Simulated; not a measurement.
O started on an Al site next to Al started in the widest void in corundum Al2O3, 121 atoms, charge 0

All numbers come from an electronic-structure code (PAW, plane waves, no spin–orbit coupling) at the single k point (¼, ¼, ¼) without its symmetry partners. The atoms were relaxed with PBEsol in a fixed cell; other functionals are single points on those atoms unless said otherwise. The valence top and gap of the host come from its small cell on a dense mesh, with the band extrema sought between the mesh points, lined up by the mean potential, PBEsol gap 6.03 eV, HSE06 gap 7.99 eV, r²SCAN gap 7.03 eV.

Relaxed structure:

```
Al O
1.0
     9.54786    0.00000    0.00000
    -4.77393    8.26869    0.00000
     0.00000    0.00000   13.01358
Al O
48 73
Direct
  0.33426 0.16387 0.18474
  0.33422 0.66263 0.18455
  0.83166 0.16211 0.18264
  0.83756 0.66503 0.18268
  0.16634 0.33007 0.01728
  0.16718 0.83041 0.01779
  0.66723 0.33050 0.01742
  0.66680 0.83056 0.01750
  0.15904 0.32055 0.30778
  0.16758 0.83048 0.31426
  0.67009 0.32488 0.31318
  0.66889 0.83201 0.31397
  0.15286 0.32235 0.52271
  0.16739 0.83349 0.51806
  0.66685 0.33172 0.51748
  0.66951 0.83193 0.51906
  0.99888 0.99414 0.35167
  0.00133 0.49677 0.35165
  0.49923 0.99620 0.35109
  0.99993 0.99622 0.14638
  0.00060 0.49637 0.14634
  0.49953 0.99607 0.14674
  0.50058 0.49783 0.14346
  0.99947 0.99610 0.64871
  0.99992 0.49823 0.64800
  0.49941 0.99933 0.64801
  0.49882 0.49969 0.64606
  0.99946 0.99727 0.85167
  0.99978 0.49765 0.85159
  0.49986 0.99800 0.85193
  0.49969 0.49730 0.85086
  0.33264 0.16518 0.68391
  0.33418 0.66591 0.68833
  0.83163 0.16391 0.68555
  0.83226 0.66406 0.68512
  0.33405 0.16684 0.47891
  0.33710 0.67253 0.48546
  0.82629 0.16001 0.48067
  0.83857 0.66514 0.48117
  0.33322 0.16385 0.98039
  0.33308 0.66423 0.98029
  0.83326 0.16383 0.97968
  0.83337 0.66373 0.97935
  0.16614 0.33065 0.81397
  0.16670 0.83186 0.81412
  0.66585 0.33136 0.81338
  0.66596 0.83073 0.81400
  0.52740 0.50140 0.34232
  0.15387 0.99730 0.24904
  0.15094 0.49402 0.24641
  0.65310 0.99658 0.24861
  0.65932 0.49369 0.24461
  0.33331 0.01081 0.08252
  0.33314 0.51034 0.08205
  0.83327 0.01033 0.08164
  0.83522 0.51140 0.08102
  0.99681 0.14548 0.24667
  0.00166 0.64998 0.24902
  0.50042 0.14838 0.24800
  0.50491 0.65045 0.24701
  0.35008 0.34652 0.25094
  0.34745 0.84253 0.24952
  0.84760 0.34295 0.24696
  0.84866 0.84404 0.24772
  0.18105 0.16454 0.08304
  0.18105 0.66383 0.08215
  0.67986 0.16305 0.08178
  0.68173 0.66375 0.08130
  0.42227 0.53750 0.43810
  0.18002 0.01258 0.58263
  0.18175 0.51235 0.58633
  0.67909 0.01202 0.58318
  0.67950 0.51236 0.58159
  0.16417 0.17563 0.41516
  0.16767 0.68033 0.41691
  0.66449 0.17533 0.41549
  0.68591 0.68683 0.41157
  0.99690 0.32038 0.41357
  0.01687 0.83187 0.41624
  0.51850 0.32790 0.41269
  0.51678 0.83457 0.41707
  0.01384 0.17770 0.91577
  0.01381 0.67816 0.91574
  0.51349 0.17813 0.91592
  0.51343 0.67760 0.91616
  0.99924 0.34440 0.74974
  0.99971 0.84465 0.74978
  0.49932 0.34516 0.74846
  0.49897 0.84731 0.75228
  0.48635 0.31654 0.08223
  0.48624 0.81612 0.08238
  0.98586 0.31571 0.08143
  0.98724 0.81689 0.08196
  0.48570 0.16596 0.58232
  0.49406 0.67839 0.59364
  0.98047 0.15972 0.58463
  0.98698 0.66490 0.58308
  0.32965 0.31759 0.58161
  0.33242 0.81948 0.58396
  0.83240 0.31745 0.58337
  0.83493 0.81751 0.58353
  0.25410 0.46389 0.41534
  0.32070 0.98511 0.41572
  0.82109 0.48334 0.41548
  0.82030 0.98420 0.41618
  0.31942 0.33043 0.91608
  0.31931 0.83139 0.91645
  0.81923 0.33051 0.91553
  0.81955 0.83076 0.91599
  0.34643 0.99895 0.74943
  0.34668 0.49734 0.75057
  0.84606 0.99722 0.75002
  0.84681 0.49791 0.74927
  0.15217 0.15054 0.74924
  0.15259 0.65125 0.75057
  0.65220 0.15130 0.74951
  0.65351 0.65012 0.75080
  0.16640 0.48354 0.91598
  0.16633 0.98393 0.91613
  0.66615 0.48303 0.91569
  0.66660 0.98379 0.91618
```

Chemical potentials μ are those of reference phases of the elements at zero temperature by the same functional (the usual solids, diamond for C, grey Sn, and the molecules H2, N2, O2, F2, Cl2, Br2 and S8).

```tsv
functional	E(defect) − E(host) − Σ nμ + q·E_VBM (eV)	monopole (eV)	alignment (eV)	formation energy at E_F = VBM (eV)	moment (μB)	wall time, shared host
PBEsol	3.80	0.00	0.00	3.80	0 (no spin)	40 s on NVIDIA GB300 (relaxation)
```

Task: Estimate the formation energy and moment that HSE06 gives on these atoms.

Result: 4.13 eV at E_F = VBM, moment 0 (no spin). r²SCAN gives 4.08 eV.

HSE06 one-electron levels near the gap (the ten most localised at most), from the host's valence top:

| level (eV) | spin | filling | atoms sharing it | element of the atom with most weight |
| --- | --- | --- | --- | --- |
| -0.25 | both | 2.00 | 58.6 | spread |
| -0.23 | both | 2.00 | 59.2 | spread |
| -0.20 | both | 2.00 | 64.0 | spread |
| -0.19 | both | 2.00 | 60.9 | spread |
| -0.14 | both | 2.00 | 65.2 | spread |
| -0.12 | both | 2.00 | 66.1 | spread |
| -0.08 | both | 2.00 | 19.3 | O |
| -0.05 | both | 2.00 | 69.7 | spread |
| 0.25 | both | 2.00 | 7.7 | O |
| 0.58 | both | 2.00 | 4.8 | O |

r²SCAN one-electron levels near the gap (the ten most localised at most), from the host's valence top:

```tsv
level (eV)	spin	filling	atoms sharing it	element of the atom with most weight
-0.28	both	2.00	62.0	spread
-0.22	both	2.00	58.7	spread
-0.20	both	2.00	59.5	spread
-0.17	both	2.00	59.6	spread
-0.16	both	2.00	62.0	spread
-0.10	both	2.00	59.9	spread
-0.05	both	2.00	16.0	O
0.35	both	2.00	7.1	O
0.75	both	2.00	4.2	O
7.02	both	0.00	3.0	O
```

All elements are taken at their own reference at once; growth conditions shift these energies, within the limits that competing phases set.

One k point and a cell of this size can leave errors of several tenths of an eV in such numbers.
